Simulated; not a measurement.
## In₇O under compression: one row to predict

It was reached by relaxing an invented guess, and it needn't be the stable form of this composition.

The calculation used DFT PBE, scalar-relativistic, plane waves, PAW. Cutoff 420 eV, Γ-centred 12×12×2 mesh (8-atom cell), Gaussian smearing of 0.10 eV, no spin polarisation.

```yaml
crystal:
  lattice:
    - [3.34921, 0.00000, 0.00000]
    - [-1.67460, 2.90050, 0.00000]
    - [0.00000, 0.00000, 20.29908]
  atoms:
    - { symbol: In, position: [0.33333, 0.66667, 0.07573] }
    - { symbol: In, position: [0.66667, 0.33333, 0.92427] }
    - { symbol: In, position: [0.66667, 0.33333, 0.63715] }
    - { symbol: In, position: [0.00000, 0.00000, 0.50000] }
    - { symbol: In, position: [0.33333, 0.66667, 0.36285] }
    - { symbol: In, position: [0.66667, 0.33333, 0.22104] }
    - { symbol: In, position: [0.33333, 0.66667, 0.77896] }
    - { symbol: O, position: [0.00000, 0.00000, 0.00000] }
```

The cell was set to several volumes, with shape and atoms relaxed at each where symmetry leaves them free. Pressure is positive in compression, and energies count from the lowest row. No row has a gap on its mesh.

```tsv
row	V (Å³/atom)	P (GPa)	ΔE (meV/atom)
1	21.691	6.59	52.8
2	22.431	?	?
3	23.170	2.65	11.3
4	23.910	1.19	2.6
5	24.649	0.01	0.0
6	25.389	-0.98	2.4
7	26.128	-1.77	8.7
8	27.114	-2.57	22.1
```

Question: Find B = −V·ΔP/ΔV from rows 4 and 6 and from rows 1 and 3, and from the two its slope B′ and its value B0 at zero pressure.

Answer: Rows 4 and 6 give −(23.910 + 25.389)/2 × (-0.98 − (1.19))/(25.389 − 23.910) = 36.2 GPa at a mean pressure of 0.10 GPa. Rows 1 and 3 give −(21.691 + 23.170)/2 × (2.65 − (6.59))/(23.170 − 21.691) = 59.8 GPa at a mean pressure of 4.62 GPa. So B′ = (59.8 − 36.2)/(4.62 − (0.10)) = 5.22 and B0 = 36.2 − 5.22 × (0.10) = 35.7 GPa. A third-order Birch–Murnaghan fit to all the energies gives B0 = 35.7 GPa and B′ = 5.9.

Question: Estimate the pressure and energy of row 2.

Answer: From row 5, V0 = 24.649 × (1 + (0.01)/35.7) = 24.656 Å³/atom. Murnaghan's form P = (B0/B′)·[(V0/V)^B′ − 1] gives (35.7/5.22) × [(24.656/22.431)^5.22 − 1] = 4.37 GPa; the computed pressure is 4.43 GPa, so the estimate is off by -0.06 GPa. The work of compression from row 3, with the mean of the two pressures, gives ΔE = 11.3 + (4.37 + 2.65)/2 × (23.170 − 22.431)/160.2 × 1000 = 27.5 meV/atom (1 eV/Å³ = 160.2 GPa); the computed value is 27.5 meV/atom.

All volumes keep the k mesh of the relaxed cell. With its atoms moved at random it went lower on a coarse mesh, which no converged run confirmed.

In₇O is soft, and its pressure climbs ever more steeply as the volume shrinks, over the whole range from expansion to compression. A bulk modulus of 35.7 GPa is close to that of elemental indium and far below that of In₂O₃. This fits the structure, in which close-packed indium layers greatly outnumber the single oxygen layer, so delocalised In s and p electrons probably set most of the resistance to compression. The oxygen sits in octahedral holes with In–O contacts clearly longer than in In₂O₃, which suggests that it adds little stiffness. The stiffening itself reflects the rising kinetic energy of the compressed electrons and the growing overlap repulsion between ion cores.

The two values of B′ differ largely because a finite difference averages a slope that usually falls with pressure, whereas the fit gives it at zero pressure. The good estimate for row 2 supports smooth interpolation between its neighbours, not extrapolation to higher pressure. Without the cell shape at each volume, the data can't show whether the oxygen layer or the indium slab takes up more of the compression.

Wall time of the runs with 8 atoms in the input, where recorded: PBE fixed-volume relaxation (7 runs), 2.4 to 3.4 min each; PBE cell relaxation (2 runs), 2.1 to 5.3 min each. They ran on one thread of Intel Xeon at 2.5 GHz (Skylake/Cascade Lake). Launch command: `dft run input.yaml --threads 1 --pin off --max-ram 2560MiB --backend cpu --events-out ev --progress --plain --runs-dir out`. The times give a sense of scale, and aren't a controlled comparison. The hosts were shared, and the program was a development build.
